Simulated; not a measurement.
**BaThO3 (perovskite): zero-pressure volume and bulk modulus with r²SCAN + D3(BJ)-ATM**

An exercise on one series of results from a longer session: the logs are not shown, and one member is left open.

Program: an electronic-structure code. Level of theory: DFT r²SCAN + D3(BJ)-ATM, scalar-relativistic, plane waves, PAW. These are calculated values, not measurements.

## The structure to begin with

The structure is cubic, space group Pm-3m (No. 221). Conventional cell: a = 4.480 Å, b = 4.480 Å, c = 4.480 Å, α = 90.00°, β = 90.00°, γ = 90.00°. Ba (site symmetry m-3m) is surrounded by 12 O at 3.17 Å. Around Th (site symmetry m-3m) lie 6 O at 2.24 Å. Around O (site symmetry 4/mmm) lie 2 Th at 2.24 Å and 4 Ba at 3.17 Å.

As a file:

```xyz
5
Lattice="4.4800 0.0000 0.0000 0.0000 4.4800 0.0000 0.0000 0.0000 4.4800" Properties=species:S:1:pos:R:3 pbc="T T T"
Ba    0.0000    0.0000    0.0000
Th    2.2400    2.2400    2.2400
O     0.0000    2.2400    2.2400
O     2.2400    2.2400    0.0000
O     2.2400    0.0000    2.2400
```

An earlier run on this cell at PBE gave 9.69 GPa at 17.983 Å³/atom (6×6×6 mesh), mesh gap 3.00 eV. The cell is compressed at this level.

Set-up of the first run:

Contents of input.yaml:

```yaml
crystal:
  lattice:
    - [4.4800017937, 0.0, 0.0]
    - [0.0, 4.4800017937, 0.0]
    - [0.0, 0.0, 4.4800017937]
  atoms:
    - { symbol: Ba, position: [0.0, 0.0, 0.0] }
    - { symbol: Th, position: [0.5, 0.5, 0.5] }
    - { symbol: O, position: [0.0, 0.5, 0.5] }
    - { symbol: O, position: [0.5, 0.5, 0.0] }
    - { symbol: O, position: [0.5, 0.0, 0.5] }
basis:
  ecutwfc: 500
  ecutrho_ratio: 4
kpoints:
  mp_grid: { grid: [6, 6, 6] }
hamiltonian:
  xc: r2scan
  dispersion: d3bjatm
scf:
  occupations: { method: gaussian, width: 0.05 }
output:
  forces: true
  stress: true
  eigenvalues: true
```

Command:

```console
dft run input.yaml --threads 8 --pin off --max-ram 12288MiB --backend cpu --events-out ev --progress --plain --runs-dir out
```

Steps of the session up to this table: At the given cell; Stepping to 18.906 Å³/atom; Stepping to 19.033 Å³/atom; Volume × 0.98 of the new zero; Volume × 1.02 of the new zero; Volume × 0.96 of the new zero; Volume × 1.04 of the new zero.

One of the session's tables, all rows but one given; the rest of the session is left out.

It belongs to the step «Energy and pressure against volume». 

| volume (Å³/atom) | energy (meV/atom) | pressure (GPa) |
| --- | --- | --- |
| 18.272 | 12.26 | 5.36 |
| 18.652 | ? | ? |
| 19.033 | 0.00 | -0.01 |
| 19.414 | 2.81 | -2.32 |
| 19.794 | 10.83 | -4.40 |

Q: Estimate the row for volume (Å³/atom) = 18.652 from the others.

Worked estimate for «energy (meV/atom)». A straight line through the neighbours (18.272, 12.26) and (19.033, 0.00) gives 12.26 + (0.00 − 12.26) × (18.652 − 18.272) / (19.033 − 18.272) = 6.14; a parabola fitted to 3 rows on both sides gives 3.16.

As computed: energy (meV/atom): 2.94; pressure (GPa): 2.54. In «energy (meV/atom)» the line misses by +3.20 and the parabola by +0.22.

Run times: 8 of the runs behind this (inputs of 5 atoms) took 0.68 to 1.8 s of wall time each (median 1.6 s), on 8 threads of Arm Neoverse V1. For example: PBE single point, 0.68 s. The hosts were shared, so the times are rough. The program was a development build.
